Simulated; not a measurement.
The calculation used DFT PBE, scalar-relativistic, plane waves, PAW. Cutoff 420 eV, Γ-centred meshes of about 0.25 Å⁻¹ or finer for metals and 0.3 Å⁻¹ for insulators (2π included), Gaussian smearing. No spin polarisation.

These are static total energies at zero pressure.

Two relaxed structures of Zr2Ta3O2:

A.

```cif
data_structure
_symmetry_space_group_name_H-M 'I4/mmm'
_symmetry_Int_Tables_number 139
_cell_length_a 3.2549
_cell_length_b 3.2549
_cell_length_c 19.8136
_cell_angle_alpha 90.000
_cell_angle_beta 90.000
_cell_angle_gamma 90.000
_cell_volume 209.92
loop_
_atom_site_label
_atom_site_type_symbol
_atom_site_symmetry_multiplicity
_atom_site_Wyckoff_symbol
_atom_site_fract_x
_atom_site_fract_y
_atom_site_fract_z
_atom_site_occupancy
Zr1 Zr 4 e 0.50000 0.50000 0.31953 1
Ta1 Ta 4 e 0.50000 0.50000 0.08128 1
Ta2 Ta 2 a 0.00000 0.00000 0.00000 1
O1 O 4 e 0.50000 0.50000 0.20016 1
```

B.

```cif
data_structure
_symmetry_space_group_name_H-M 'I4/mmm'
_symmetry_Int_Tables_number 139
_cell_length_a 3.4833
_cell_length_b 3.4833
_cell_length_c 19.4248
_cell_angle_alpha 90.000
_cell_angle_beta 90.000
_cell_angle_gamma 90.000
_cell_volume 235.69
loop_
_atom_site_label
_atom_site_type_symbol
_atom_site_symmetry_multiplicity
_atom_site_Wyckoff_symbol
_atom_site_fract_x
_atom_site_fract_y
_atom_site_fract_z
_atom_site_occupancy
Zr1 Zr 4 e 0.50000 0.50000 0.31355 1
Ta1 Ta 4 e 0.50000 0.50000 0.07310 1
Ta2 Ta 2 a 0.00000 0.00000 0.00000 1
O1 O 4 d 0.00000 0.50000 0.25000 1
```

Question: Which form is favoured at zero pressure, and by what margin per atom?

Answer: A is lower, by 216 meV/atom. A has space group I4/mmm (No. 139), 15.0 Å³/atom and no gap on its mesh; B has space group I4/mmm (No. 139), 16.8 Å³/atom and no gap. Counting Ta or Zr atoms around O (for each partner element, those within 1.25 times its shortest distance or 1.15 times the sum of covalent radii, where it is the nearest in units of that sum or under 1.3), A has O 6 and B has O 4. The denser one is the lower, and pressure would at first widen the difference. In A, around Zr lie 5 O at 2.33–2.37 Å, 4 Ta at 3.03 Å, 4 Zr at 3.25 Å, 1 Ta at 3.58 Å and 4 Zr at 3.59 Å; around Ta on a site of symmetry 4mm lie 1 O at 2.36 Å, 4 Ta at 2.81 Å, 4 Zr at 3.03 Å and 5 Ta at 3.22–3.25 Å; around O lie 5 Zr at 2.33–2.37 Å and 1 Ta at 2.36 Å; 1 more site not described. In B, around Zr lie 4 O at 2.13 Å, 4 Ta at 3.30 Å, 8 Zr at 3.48–3.49 Å and 1 Ta at 3.62 Å; Ta on a site of symmetry 4mm is surrounded by 5 Ta at 2.84 Å, 4 Zr at 3.30 Å and 4 Ta at 3.48 Å; O has 4 Zr at 2.13 Å and 4 O at 2.46 Å; 1 more site not described. Both come from trial cells of a structure search.

These runs have no spin–orbit coupling, which can matter for Ta. In I4/mmm at 15.0 Å³/atom, I4/mmm at 16.8 Å³/atom an odd number of electrons in the primitive cell allows no gap without spin; a larger cell or a magnetic state could open one. Trial moments fell under 0.15 μB along the way in I4/mmm; another start might hold them. With atoms moved at random, A came back. B had no clear such test and can be a saddle point.

Wall times with 7 atoms in the input, where recorded: PBE single point (4 runs), 77 to 85 s each; PBE cell relaxation (2 runs), 6.7 to 8.5 min each. They ran on one thread of Intel Xeon at 2.7 GHz. Launch command: `dft run input.yaml --threads 1 --pin off --max-ram 2560MiB --backend cpu --events-out ev --progress --plain --runs-dir out`. This isn't a like-for-like benchmark. The hosts were shared, so the times are rough. The program was a development build.
